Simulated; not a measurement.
The elements of this relaxed trial crystal are hidden behind letters.

```
lattice vectors (Å)
   2.9381    0.0000    0.0000
  -1.4691    2.5445    0.0000
   0.0000    0.0000   20.2997
fractional positions
X 0.3333 0.6667 0.8619
X 0.3333 0.6667 0.0461
X 0.3333 0.6667 0.4539
X 0.3333 0.6667 0.6381
X 0.6667 0.3333 0.9539
X 0.6667 0.3333 0.1381
X 0.6667 0.3333 0.3619
X 0.6667 0.3333 0.5461
Z 0.3333 0.6667 0.2500
Z 0.6667 0.3333 0.7500
```

These are results of DFT PBE, scalar-relativistic, plane waves, PAW, not measurements. Plane waves to 420 eV, a 12×12×2 mesh through Γ for the 10-atom cell and 0.10 eV Gaussian smearing; no spin polarisation.

```
Space group                                 : P6_3/mmc (No. 194)
Conventional cell                           : a = 2.938 Å, c = 20.300 Å
Volume per atom                             : 15.18 Å³
Density                                     : 8.16 g/cm³
Energy over the elements                    : +0.29 eV/atom
Gap on the 12×12×2 mesh of the 10-atom cell : 0 eV (a metal)
```

Energies are uncorrected and count from the elements' standard states at the same level.

Question: X is a d-block element of period 4 and Z is a p-block element of period 5. Which elements are they?

Answer: X = Cu, Z = Sn, so the formula is Cu4Sn. Density times volume gives a mean mass of 8.16 × 15.18/1.6605 = 74.6 u per atom, and this set has 74.6 u. Among the elements that the hints allow, noble gases aside, only these give it. Cu on its first site has 3 Cu at 2.52 Å, 3 Sn at 2.83 Å and 6 Cu at 2.94 Å; around Cu on its second site lie 6 Cu at 2.52–2.53 Å and 6 Cu at 2.94 Å; around Sn lie 6 Cu at 2.83 Å and 6 Sn at 2.94 Å.

A structure relaxed within its symmetry needn't be a true minimum. Another cell of Cu4Sn relaxed alike, in I4/m, lies 258 meV/atom lower, so this cell isn't the stable form at this level.

Wall times, where recorded: PBE single point (10 atoms), 2.5 s; PBE cell relaxation (3 runs, 5 to 10 atoms), 21 to 82 s each. They ran on one thread of AMD EPYC 9R45 (Zen 5). Launch command: `dft run input.yaml --threads 1 --pin off --max-ram 2560MiB --backend cpu --events-out ev --progress --plain --runs-dir out`. The times give a sense of scale, and aren't a controlled comparison. The hosts were shared, so the times are rough. The program was a development build.
